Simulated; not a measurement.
## The polar optical mode of TlBr, worked through

Level of theory: DFT PBE, scalar-relativistic, plane waves, PAW. Plane waves to 420 eV; Γ-centred k mesh 8×8×8; fixed occupations. No spin polarisation. Phonons by linear response, acoustic sum rule imposed.

The cell is fixed (symmetry leaves no force on the atoms) and stands under 0.0 GPa:
```
Tl Br
1.0
     0.00000    3.38790    3.38790
     3.38790    0.00000    3.38790
     3.38790    3.38790    0.00000
Tl Br
1 1
Cartesian
  0.0000 0.0000 0.0000
  3.3879 3.3879 3.3879
```

The cell is the ideal cubic rocksalt prototype; this isn't the usual structure of the compound. Spin–orbit coupling is left out, which matters for heavy elements.

Linear response gives ν_TO = 45.3 cm⁻¹, Born charges ±1.858 e (positive on Tl) and ε∞ = 4.619. The primitive cell holds 77.772 Å³, and the masses are 204.380 and 79.904 amu.

Problem. Find ν_LO and the static dielectric constant.

Solution. The long-wave field adds a restoring force: ω_LO² − ω_TO² = Z*²e²/(ε_vac ε∞ μV). In these units ν_LO² − ν_TO² = 4.92064×10⁷ Z*²/(μ V ε∞) cm⁻², with μ = m₁m₂/(m₁ + m₂) = 57.445 amu: 8232 cm⁻². So ν_LO = √(45.3² + 8232) = 101.4 cm⁻¹, and the run gives 101.4. Lyddane–Sachs–Teller then gives ε0 = ε∞ (ν_LO/ν_TO)² = 23.15, against 23.14 in the run (it forms both from the same three quantities, so the match checks the arithmetic only). Between ν_TO and ν_LO the dielectric function is negative and an undamped crystal reflects fully: a reststrahlen band from 98.6 to 220.8 μm.

Problem. What do the Clausius–Mossotti polarisability and the Szigeti charge come to?

Solution. With the Lorentz local field, α = (3V/4π)(ε∞ − 1)/(ε∞ + 2) = 10.15 Å³ for the pair, and e_S = 3Z*/(ε∞ + 2) = 0.84 e. The Born charge includes the electrons' response to the dipole's own local field, and e_S takes that enhancement out. The Lorentz field assumes point-like polarisable ions, a poor picture once ε∞ is this large, since the electron clouds then overlap or are shared, so both numbers are formal here.

Problem. How strongly does a slow electron couple to the LO mode?

Solution. For one isotropic parabolic band, Fröhlich's constant is α_F = (1/ε∞ − 1/ε0) √(m* Ry/ħω_LO), with Ry = 13.606 eV, ħω_LO = 12.6 meV and m* in free-electron masses: α_F = 0.1733 × 32.90 × √m* = 5.70 √m*. The band mass isn't part of this run; for m* = 0.1, 0.3 and 1 it gives 1.80, 3.12, 5.70. In weak coupling the polaron lies α_F ħω_LO below the band edge (39 meV at m* = 0.3) with a mass m*(1 + α_F/6); past α_F of about 5 or 6 that expansion fails. A semilocal functional's ε∞ tends to be too large, which taken alone lowers α_F.

Cost: 1 run of about 2 core-minutes, on Arm Neoverse N1 (shared hosts).